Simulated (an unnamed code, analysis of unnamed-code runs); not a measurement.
# Does V_N go to the (100) surface of Ge3N4?

How does the energy of V_N change with depth under the (100) face of Ge3N4? Model: a cell of 84 host atoms with 1 N taken out, a symmetric slab with vacuum.

Program: the unnamed code. Level of theory: plane-wave PAW DFT, PBE; a slab with vacuum, neutral defects. Results are calculated unless marked as measured.

## (1) The structure

The cell holds 83 atoms: 36 Ge and 47 N. Cell: a = 9.251 Å, b = 8.051 Å, c = 27.000 Å, α = 90.0°, β = 90.0°, γ = 90.0°. It derives from Ge3N4 (space group P6_3/m), repeated 3×1×1. Vacuum lies along c. Nearest the centre at fractional (0.583, 0.086, 0.765): Ge35 at 1.76 Å, Ge62 at 1.76 Å, N80 at 3.08 Å, N25 at 3.08 Å, N76 at 3.18 Å, N49 at 3.18 Å, N78 at 3.30 Å, N51 at 3.30 Å.

As a file:

```xyz
83
Lattice="0.0000 9.2506 0.0000 -8.0509 0.0000 0.0000 0.0000 0.0000 27.0000" Properties=species:S:1:pos:R:3
Ge   -4.3616    0.7677   12.4160
Ge   -2.7399    2.3095   10.1810
Ge   -0.0077    2.3094    9.0194
Ge   -7.5890    0.7677   11.7125
Ge   -5.3995    0.7678    9.4289
Ge   -3.0352    2.3095    7.1377
Ge   -0.9888    0.7676   19.8623
Ge   -6.6730    2.3095   17.5702
Ge   -4.4842    2.3095   15.2860
Ge   -4.0142    0.7677   17.9787
Ge   -1.2808    0.7677   16.8187
Ge   -7.7113    2.3094   14.5830
N    -5.7909    0.7675   11.2616
N    -1.7679    2.3096    8.6367
N    -2.9237    0.7677   11.2148
N    -0.2753    2.3094   10.9454
N    -4.2975    2.3095   13.4489
N    -3.3282    0.7677    6.3318
N    -4.4047    2.3095    9.0382
N    -7.0796    0.7677    8.5936
N    -2.2541    0.7676   18.3620
N    -6.2822    2.3096   15.7372
N    -7.6676    0.7678   17.9611
N    -4.9929    2.3095   18.4052
N    -0.6967    2.3094   20.6684
N    -7.7752    0.7677   13.5497
N    -1.0984    2.3094   15.7842
N    -3.7473    0.7676   16.0529
Ge   -4.3620    3.8513   12.4158
Ge   -2.7395    5.3930   10.1811
Ge   -0.0075    5.3930    9.0192
Ge   -7.5892    3.8513   11.7125
Ge   -5.3995    3.8512    9.4286
Ge   -3.0358    5.3931    7.1383
Ge   -0.9889    3.8512   19.8620
Ge   -6.6733    5.3930   17.5704
Ge   -4.4842    5.3931   15.2863
Ge   -4.0142    3.8511   17.9786
Ge   -1.2811    3.8512   16.8185
Ge   -7.7111    5.3931   14.5829
N    -5.7911    3.8516   11.2613
N    -1.7679    5.3929    8.6366
N    -2.9237    3.8513   11.2149
N    -0.2753    5.3931   10.9451
N    -4.2979    5.3930   13.4492
N    -3.3287    3.8514    6.3319
N    -4.4046    5.3930    9.0381
N    -7.0797    3.8512    8.5935
N    -2.2542    3.8511   18.3619
N    -6.2822    5.3933   15.7375
N    -7.6677    3.8512   17.9613
N    -4.9929    5.3929   18.4051
N    -7.7755    3.8513   13.5498
N    -1.0979    5.3930   15.7845
N    -3.7472    3.8513   16.0529
Ge   -4.3619    6.9347   12.4160
Ge   -2.7399    8.4765   10.1809
Ge   -0.0076    8.4766    9.0194
Ge   -7.5891    6.9348   11.7125
Ge   -5.3995    6.9347    9.4289
Ge   -3.0356    8.4765    7.1379
Ge   -0.9883    6.9347   19.8615
Ge   -6.6732    8.4764   17.5703
Ge   -4.4842    8.4764   15.2863
Ge   -4.0142    6.9348   17.9790
Ge   -1.2813    6.9348   16.8184
Ge   -7.7111    8.4766   14.5829
N    -5.7910    6.9347   11.2616
N    -1.7679    8.4765    8.6366
N    -2.9236    6.9348   11.2150
N    -0.2752    8.4765   10.9453
N    -4.2976    8.4764   13.4491
N    -3.3289    6.9348    6.3321
N    -4.4048    8.4765    9.0383
N    -7.0796    6.9348    8.5934
N    -2.2541    6.9346   18.3620
N    -6.2822    8.4762   15.7374
N    -7.6679    6.9347   17.9617
N    -4.9929    8.4766   18.4053
N    -0.6957    8.4764   20.6680
N    -7.7755    6.9348   13.5497
N    -1.0979    8.4765   15.7845
N    -3.7469    6.9347   16.0533
```

The cell's shortest repeat is 8.1 Å.

## (2) The clean slab

The slab is cut stoichiometric, symmetric and without a dipole, at the in-plane lattice of the database's bulk structure, and all its atoms relax. Miller indices refer to pymatgen's conventional standard cell, whose axes can be ordered otherwise than in the space-group symbol.

The input, slab/input.yaml:

```yaml
crystal:
  lattice:
    - [0.0, 3.083521, 0.0]
    - [-8.050931, 0.0, 0.0]
    - [0.0, 0.0, 27.0]
  atoms:
    - { symbol: Ge, position: [0.25, 0.5709104, 0.4558803] }
    - { symbol: Ge, position: [0.75, 0.2823164, 0.3950703] }
    - { symbol: Ge, position: [0.75, 0.038594, 0.3025763] }
    - { symbol: Ge, position: [0.25, 0.961406, 0.43919] }
    - { symbol: Ge, position: [0.25, 0.7176836, 0.346696] }
    - { symbol: Ge, position: [0.75, 0.4290896, 0.2858859] }
    - { symbol: Ge, position: [0.25, 0.0709104, 0.7141141] }
    - { symbol: Ge, position: [0.75, 0.7823164, 0.653304] }
    - { symbol: Ge, position: [0.75, 0.538594, 0.56081] }
    - { symbol: Ge, position: [0.25, 0.4614061, 0.6974237] }
    - { symbol: Ge, position: [0.25, 0.2176836, 0.6049297] }
    - { symbol: Ge, position: [0.75, 0.9290897, 0.5441197] }
    - { symbol: "N", position: [0.25, 0.75, 0.4139221] }
    - { symbol: "N", position: [0.75, 0.25, 0.3278442] }
    - { symbol: "N", position: [0.25, 0.3879012, 0.4146877] }
    - { symbol: "N", position: [0.75, 0.0711743, 0.4217331] }
    - { symbol: "N", position: [0.75, 0.5667269, 0.4929546] }
    - { symbol: "N", position: [0.25, 0.4332731, 0.2488116] }
    - { symbol: "N", position: [0.75, 0.6120988, 0.3270785] }
    - { symbol: "N", position: [0.25, 0.9288257, 0.3200331] }
    - { symbol: "N", position: [0.25, 0.25, 0.6721558] }
    - { symbol: "N", position: [0.75, 0.75, 0.5860779] }
    - { symbol: "N", position: [0.25, 0.8879012, 0.6729215] }
    - { symbol: "N", position: [0.75, 0.5711743, 0.6799669] }
    - { symbol: "N", position: [0.75, 0.0667269, 0.7511884] }
    - { symbol: "N", position: [0.25, 0.9332731, 0.5070454] }
    - { symbol: "N", position: [0.75, 0.1120988, 0.5853123] }
    - { symbol: "N", position: [0.25, 0.4288257, 0.5782669] }
basis:
  ecutwfc: 420
  xc_grid: 2
hamiltonian:
  xc: pbe
  pseudopotentials: { kind: paw, paw: { folder: soft_1 } }
kpoints:
  mp_grid: { grid: [6, 2, 1] }
scf:
  occupations: { method: fermi_dirac, width: 0.01 }
  max_iter: 80
relax:
  f_tol: 0.01
  max_steps: 100
  random_displacement: { amplitude: 0.03, seed: 1438 }
output:
  forces: true
  eigenvalues: true
```

Command:

```sh
$ dft run input.yaml --threads 32 --pin off --max-ram 84787MiB --backend cuda --events-out ev --progress --plain --runs-dir out --max-vram 78GiB
```

Numbers of over 12 decimals in the logs are rounded to 6 here.

The log of the run:

```text
[... repeated set-up lines and file paths are left out, and long positions are rounded to six places ...]
[...]
Engine: dft, aarch64-unknown-linux-gnu
[...]
Pseudopotential: Ge, paw, valence charge 14, recommended cutoff 420 eV (normal), soft_1/Ge.paw
Pseudopotential: N, paw, valence charge 5, recommended cutoff 420 eV (normal), soft_1/N.paw
Functional definition: PBE
[...]
Crystal: 28 atoms, lattice volume = 670.281 Å³
Basis set: ecut = 420 eV, 13123 PW (Γ), exchange–correlation on 48×108×384 points (8 copies of the dense FFT grid, shifted against one another)
Bands: 152, of which v1, the nominal top of the filled ones, is band 124 counted from 1 (123 counted from 0)
[...]
k-points: 8 of 12 (time reversal used)
[...]
Functional: x = pbe(κ = 0.804, μ = 0.219515), c = pbe(β = 0.066725)
[...]
SCF 1 converged in 18 iterations: F = -57676.267475 eV  dr2 = 7.64e-7
[...]
relax step   1: F+E_penalty+E_count = -57676.26747512 eV  Δ(F+E_penalty+E_count) = +0.000e0 eV  max|allowed force component| = 2.670e0 eV/Å  Δτ_max = 0.0000 Å  (18 SCF iters, dr2 threshold 2.50e-6 eV, [...]
[...]
relax step   9: F+E_penalty+E_count = -57679.00939467 eV  Δ(F+E_penalty+E_count) = -1.311e-1 eV  max|allowed force component| = 1.025e0 eV/Å  Δτ_max = 0.1908 Å  (7 SCF iters, dr2 threshold 1.00e-4 eV, [...]
[...]
relax step  15: F+E_penalty+E_count = -57679.25195789 eV  Δ(F+E_penalty+E_count) = -7.198e-5 eV  max|allowed force component| = 6.470e-3 eV/Å  Δτ_max = 0.0036 Å  (6 SCF iters, accepted)
[...]
--- Relaxed structure (15 steps of the walk, 15 accepted, 0 SCFs on fresh bases) ---
[...]
```

The job ended after 14 s (1 × NVIDIA GB200 with 32 threads of Arm Neoverse V2, shared host; peak memory 1.1 GiB).

Step by step:

| step | energy less that of the first step (eV) | largest force component (eV/Å) |
| --- | --- | --- |
| 1 | 0.0000 | 2.6705 |
| 2 | -0.7538 | 1.8822 |
| 3 | -1.2452 | 0.9085 |
| 4 | -1.5459 | 0.9953 |
| 5 | -1.7364 | 1.1345 |
| 6 | -2.0761 | 0.7931 |
| 7 | -2.3942 | 0.9342 |
| 8 | -2.6108 | 0.5477 |
| 9 | -2.7419 | 1.0246 |
| 10 | -2.9195 | 0.3553 |
| 11 | -2.9399 | 0.4568 |
| 12 | -2.9826 | 0.0596 |
| 13 | -2.9838 | 0.0466 |
| 14 | -2.9844 | 0.0143 |
| 15 | -2.9845 | 0.0065 |

The atoms that moved most (Å, from the sites as typed, ahead of the random displacement, the mean shift of all atoms taken out):

| atom | dx | dy | dz | length |
| --- | --- | --- | --- | --- |
| Ge3 | 0.302 | 0.000 | 0.851 | 0.903 |
| Ge10 | -0.302 | 0.000 | -0.851 | 0.903 |
| Ge6 | 0.420 | 0.000 | -0.581 | 0.717 |
| Ge7 | -0.419 | 0.000 | 0.581 | 0.716 |
| Ge2 | -0.469 | 0.000 | -0.485 | 0.675 |
| Ge11 | 0.468 | 0.000 | 0.485 | 0.674 |
| N23 | -0.522 | 0.000 | -0.207 | 0.562 |
| N19 | 0.522 | 0.000 | 0.207 | 0.562 |

With the common shift taken out, atoms move by up to 0.90 Å from the bulk-cut sites, and by up to 0.85 Å along the normal.

On a dense mesh the slab's energy differs by 1 meV an atom, so the sampling is kept; the layers are compared at one sampling, where most of this error should cancel, which was not tested.

## (3) Does the supercell reconstruct?

The clean supercell is relaxed from displaced atoms, since a reconstruction that only the larger cell allows would otherwise be counted to the defect.

The input, pristine.relax/input.yaml:

```yaml
crystal:
  lattice:
    - [0.0, 9.250563, 0.0]
    - [-8.050931, 0.0, 0.0]
    - [0.0, 0.0, 27.0]
  atoms:
    - { symbol: Ge, position: [0.08299238, 0.54165916, 0.45984999] }
    - { symbol: Ge, position: [0.24965777, 0.34031452, 0.37706622] }
    - { symbol: Ge, position: [0.24966089, 0.00087771, 0.33407685] }
    - { symbol: Ge, position: [0.08299395, 0.94245489, 0.43380496] }
    - { symbol: Ge, position: [0.08299358, 0.6705872, 0.34920295] }
    - { symbol: Ge, position: [0.24965181, 0.37677407, 0.26434094] }
    - { symbol: Ge, position: [0.08297761, 0.12280196, 0.73561135] }
    - { symbol: Ge, position: [0.24966076, 0.82903758, 0.6507646] }
    - { symbol: Ge, position: [0.24966072, 0.55712381, 0.56616391] }
    - { symbol: Ge, position: [0.08299509, 0.49874622, 0.66589654] }
    - { symbol: Ge, position: [0.08299054, 0.15937273, 0.62288857] }
    - { symbol: Ge, position: [0.2496597, 0.95791867, 0.54011843] }
    - { symbol: "N", position: [0.08300954, 0.7191491, 0.41709389] }
    - { symbol: "N", position: [0.24963148, 0.21952325, 0.31988253] }
    - { symbol: "N", position: [0.08299217, 0.36305739, 0.41536419] }
    - { symbol: "N", position: [0.24966115, 0.03402152, 0.40538957] }
    - { symbol: "N", position: [0.24965944, 0.53373744, 0.49812991] }
    - { symbol: "N", position: [0.0829851, 0.41302119, 0.2344802] }
    - { symbol: "N", position: [0.24965916, 0.54704431, 0.33472411] }
    - { symbol: "N", position: [0.08299428, 0.87929985, 0.31827632] }
    - { symbol: "N", position: [0.08294765, 0.2801022, 0.68008335] }
    - { symbol: "N", position: [0.24967986, 0.78042559, 0.5828757] }
    - { symbol: "N", position: [0.08299299, 0.95259155, 0.66523153] }
    - { symbol: "N", position: [0.2496619, 0.6203282, 0.68168985] }
    - { symbol: "N", position: [0.24964269, 0.0865388, 0.76546892] }
    - { symbol: "N", position: [0.08299295, 0.96581314, 0.50183899] }
    - { symbol: "N", position: [0.24965821, 0.1365436, 0.58459414] }
    - { symbol: "N", position: [0.0829946, 0.46552845, 0.59458194] }
    - { symbol: Ge, position: [0.41632571, 0.54165916, 0.45984999] }
    - { symbol: Ge, position: [0.5829911, 0.34031452, 0.37706622] }
    - { symbol: Ge, position: [0.58299423, 0.00087771, 0.33407685] }
    - { symbol: Ge, position: [0.41632728, 0.94245489, 0.43380496] }
    - { symbol: Ge, position: [0.41632692, 0.6705872, 0.34920295] }
    - { symbol: Ge, position: [0.58298514, 0.37677407, 0.26434094] }
    - { symbol: Ge, position: [0.41631094, 0.12280196, 0.73561135] }
    - { symbol: Ge, position: [0.58299409, 0.82903758, 0.6507646] }
    - { symbol: Ge, position: [0.58299405, 0.55712381, 0.56616391] }
    - { symbol: Ge, position: [0.41632842, 0.49874622, 0.66589654] }
    - { symbol: Ge, position: [0.41632388, 0.15937273, 0.62288857] }
    - { symbol: Ge, position: [0.58299303, 0.95791867, 0.54011843] }
    - { symbol: "N", position: [0.41634288, 0.7191491, 0.41709389] }
    - { symbol: "N", position: [0.58296481, 0.21952325, 0.31988253] }
    - { symbol: "N", position: [0.4163255, 0.36305739, 0.41536419] }
    - { symbol: "N", position: [0.58299448, 0.03402152, 0.40538957] }
    - { symbol: "N", position: [0.58299278, 0.53373744, 0.49812991] }
    - { symbol: "N", position: [0.41631843, 0.41302119, 0.2344802] }
    - { symbol: "N", position: [0.58299249, 0.54704431, 0.33472411] }
    - { symbol: "N", position: [0.41632762, 0.87929985, 0.31827632] }
    - { symbol: "N", position: [0.41628098, 0.2801022, 0.68008335] }
    - { symbol: "N", position: [0.5830132, 0.78042559, 0.5828757] }
    - { symbol: "N", position: [0.41632632, 0.95259155, 0.66523153] }
    - { symbol: "N", position: [0.58299523, 0.6203282, 0.68168985] }
    - { symbol: "N", position: [0.58297602, 0.0865388, 0.76546892] }
    - { symbol: "N", position: [0.41632628, 0.96581314, 0.50183899] }
    - { symbol: "N", position: [0.58299154, 0.1365436, 0.58459414] }
    - { symbol: "N", position: [0.41632794, 0.46552845, 0.59458194] }
    - { symbol: Ge, position: [0.74965904, 0.54165916, 0.45984999] }
    - { symbol: Ge, position: [0.91632443, 0.34031452, 0.37706622] }
    - { symbol: Ge, position: [0.91632756, 0.00087771, 0.33407685] }
    - { symbol: Ge, position: [0.74966062, 0.94245489, 0.43380496] }
    - { symbol: Ge, position: [0.74966025, 0.6705872, 0.34920295] }
    - { symbol: Ge, position: [0.91631847, 0.37677407, 0.26434094] }
    - { symbol: Ge, position: [0.74964427, 0.12280196, 0.73561135] }
    - { symbol: Ge, position: [0.91632742, 0.82903758, 0.6507646] }
    - { symbol: Ge, position: [0.91632738, 0.55712381, 0.56616391] }
    - { symbol: Ge, position: [0.74966175, 0.49874622, 0.66589654] }
    - { symbol: Ge, position: [0.74965721, 0.15937273, 0.62288857] }
    - { symbol: Ge, position: [0.91632637, 0.95791867, 0.54011843] }
    - { symbol: "N", position: [0.74967621, 0.7191491, 0.41709389] }
    - { symbol: "N", position: [0.91629815, 0.21952325, 0.31988253] }
    - { symbol: "N", position: [0.74965883, 0.36305739, 0.41536419] }
    - { symbol: "N", position: [0.91632782, 0.03402152, 0.40538957] }
    - { symbol: "N", position: [0.91632611, 0.53373744, 0.49812991] }
    - { symbol: "N", position: [0.74965176, 0.41302119, 0.2344802] }
    - { symbol: "N", position: [0.91632583, 0.54704431, 0.33472411] }
    - { symbol: "N", position: [0.74966095, 0.87929985, 0.31827632] }
    - { symbol: "N", position: [0.74961432, 0.2801022, 0.68008335] }
    - { symbol: "N", position: [0.91634653, 0.78042559, 0.5828757] }
    - { symbol: "N", position: [0.74965966, 0.95259155, 0.66523153] }
    - { symbol: "N", position: [0.91632857, 0.6203282, 0.68168985] }
    - { symbol: "N", position: [0.91630935, 0.0865388, 0.76546892] }
    - { symbol: "N", position: [0.74965961, 0.96581314, 0.50183899] }
    - { symbol: "N", position: [0.91632487, 0.1365436, 0.58459414] }
    - { symbol: "N", position: [0.74966127, 0.46552845, 0.59458194] }
basis:
  ecutwfc: 420
  xc_grid: 2
hamiltonian:
  xc: pbe
  pseudopotentials: { kind: paw, paw: { folder: soft_1 } }
kpoints:
  mp_grid: { grid: [2, 2, 1] }
scf:
  occupations: { method: fermi_dirac, width: 0.01 }
  max_iter: 100
output:
  forces: true
relax:
  f_tol: 0.015
  max_steps: 80
  random_displacement: { amplitude: 0.05, seed: 1447 }
```

The log of the run:

```text
[...]
Crystal: 84 atoms, lattice volume = 2010.842 Å³
Basis set: ecut = 420 eV, 39371 PW (Γ), exchange–correlation on 128×108×384 points (8 copies of the dense FFT grid, shifted against one another)
Bands: 456, of which v1, the nominal top of the filled ones, is band 372 counted from 1 (371 counted from 0)
[...]
k-points: 4
[...]
relax step   1: F+E_penalty+E_count = -173035.46456288 eV  Δ(F+E_penalty+E_count) = +0.000e0 eV  max|allowed force component| = 2.310e0 eV/Å  Δτ_max = 0.0000 Å  (12 SCF iters, dr2 threshold 5.63e-6 eV [...]
[...]
SCF iter   7: F=-173037.156004 eV  HF=-173037.156015 eV  |F-HF|=1.09e-5  |Δ(HF+E_count)|=   2.76e-6  Δρ=3.87e-5  dr2=2.30e-5  ethr=1.34e-8  ⟨swp⟩=2.8  Hψ=5947  notcnv=0
SCF 2 converged in 7 iterations: F = -173037.156004 eV  dr2 = 2.30e-5
[...]
SCF 5 converged in 7 iterations: F = -173037.755880 eV  dr2 = 6.45e-8
[...]
relax step   5: F+E_penalty+E_count = -173037.75588049 eV  Δ(F+E_penalty+E_count) = -6.749e-4 eV  max|allowed force component| = 7.284e-3 eV/Å  Δτ_max = 0.0089 Å  (7 SCF iters, accepted)
SCF converged after 7 iterations
[...]
```

Run time: 7.7 s. Hardware: 1 × NVIDIA GB200 with 32 threads; peak memory 1.5 GiB; 28 s of CPU time.

Atoms end at most 0.00 Å from the small cell's positions, so the small cell's structure is at least a local minimum.

(Part 1 of 2 ends here.)

[Logs are printed without paths, hosts, clocks, repeated set-up lines and the standing remarks that a program may print on its own settings, such as how far it seeks lower states.]

[Hosts, paths, dates, database ids (printed as entryN), source tags and the programs' standing remarks are cut or masked in the printed files.]

[Maps of the electrostatic potential energy from the unnamed code leave out the sawtooth potential of an applied field or a dipole correction, so their vacuum need not be flat.]
